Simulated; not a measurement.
## What strain does to SrHfN₂ (ordering on rocksalt)

SrHfN₂ as one 4-atom ordering (R-3m) on the rocksalt lattice, relaxed with r2SCAN. The symmetry is R-3m (No. 166, trigonal); a = 3.341 Å, c = 17.711 Å in the conventional setting, 14.27 Å³ an atom. Sr has 6 N at 2.63 Å; Hf has 6 N at 2.26 Å; N has 3 Hf at 2.26 Å and 3 Sr at 2.63 Å.

The axes x, y and z are those of this cell:
```xyz
4
Lattice="1.6706 0.9645 5.9038 -1.6706 0.9645 5.9038 0.0000 -1.9290 5.9038" Properties=species:S:1:pos:R:3 pbc="T T T"
Sr    1.6706    0.9645    5.9038
Hf    0.0000    0.0000    8.8556
N     0.0000    0.0000    4.1232
N     0.0000    0.0000   13.5880
```

Unstrained: r2SCAN gives an indirect gap of 0.632 eV, from Γ to F; the least direct gap is 1.232 eV at F. The HSE06 gap is indirect, 1.187 eV (Γ to F), below the direct gap of 1.850 eV at F. Meshes: r2SCAN 8×8×8, HSE06 6×6×6. Strains are changes of length per length. After each strain the atoms were relaxed again with r2SCAN within the symmetry that the strain leaves, so tilts or polar shifts that break it weren't tested; points keep the names that they have in the unstrained zone. The calculation is spin-unpolarised, and the structure need not be a phase that has been made.

Changes of the least gap in eV (an overlap counts as a negative gap):
```json
{"strain": "uniaxial -4.76 % along x", "volume change (%)": "-4.8", "space group": "C2/m", "r2SCAN": "-0.362", "HSE06": "-0.355", "energy rise, r2SCAN (meV/atom)": "37.9"}
{"strain": "epitaxial +4.36 % in the xy plane, free normal strain -1.76 %", "volume change (%)": "+7.0", "space group": "R-3m", "r2SCAN": "+0.201", "HSE06": "–", "energy rise, r2SCAN (meV/atom)": "60.9"}
```

Uniaxial -4.76 % along x, other directions held. HSE06: the gap goes from 1.187 to 0.832 eV (-0.355 eV); with r2SCAN the top three valence levels at Γ, grouped 2+1 from the top over 198 meV, become 1+1+1 over 426 meV. Stress change with r2SCAN, compression positive: xx +18.78, yy +4.31, zz +4.16, yz +1.05 GPa.

Epitaxial +4.36 % in the xy plane, free normal strain -1.76 %. r2SCAN: the gap goes from 0.632 to 0.833 eV (+0.201 eV); with r2SCAN the top three valence levels at Γ, grouped 2+1 from the top over 198 meV, become 1+2 over 26 meV. Stress change with r2SCAN, compression positive: xx -14.60, yy -14.60, zz 0.00 GPa.

Spin-orbit coupling is left out, which matters wherever the heavy atoms make up the band edges.

The splittings at Γ are without spin-orbit coupling, which regroups them where it is of like size or larger.

Wall time of the runs with 4 atoms in the input: r2SCAN single point (3 runs), 6.1 to 11 s each; HSE06 single point (2 runs), 2.2 to 4.1 min each. They ran on 4 threads of Arm Neoverse V1 or Intel Xeon at 2.5 GHz (Skylake/Cascade Lake). Launch command of the longest: `dft run input.yaml --threads 4 --pin off --max-ram 4608MiB --backend cpu --events-out ev --progress --plain --runs-dir out`. The times give a sense of scale, and aren't a controlled comparison. The hosts were shared with other jobs. The program was a development build.
